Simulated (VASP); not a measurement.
Input of a VASP 6.6.1 run:

INCAR

```
SYSTEM = Cl
ALGO = Normal
EDIFF = 1E-7
EDIFFG = -0.005
ENCUT = 520
GGA = PE
IBRION = 2
ISIF = 2
ISMEAR = 0
ISYM = 0
LASPH = .TRUE.
LCHARG = .FALSE.
LREAL = .FALSE.
LWAVE = .FALSE.
NELM = 80
NSW = 90
PREC = Accurate
SIGMA = 0.02
```

Contents of KPOINTS:

```
k-points
0
G
  1 1 1
  0 0 0
```

File POSCAR:

```
Cl
1.0
   10.0000000000      0.0000000000      0.0000000000
    0.0000000000     10.5000000000      0.0000000000
    0.0000000000      0.0000000000     11.0000000000
Cl
2
Direct
    0.5000000000      0.5000000000      0.4095454500
    0.5000000000      0.5000000000      0.5904545500
```

Potentials or basis: VASP PAW PBE potentials, release 64 (Cl).

Command:

```sh
$ cat potpaw_PBE.64/Cl/POTCAR > POTCAR
$ mpirun -np 1 vasp_std > vasp.out
```

(1) Predict the energy gained by relaxing.

(2) What does it give for the gap between the frontier levels?

Results:

(1) 0.1 meV/atom.

(2) 3.06 eV.

Run time: the PBE relaxation behind this (2 atoms in its input) took 2.2 min on one MPI rank of Intel Xeon Platinum 8488C (Sapphire Rapids). The host was shared with other jobs.
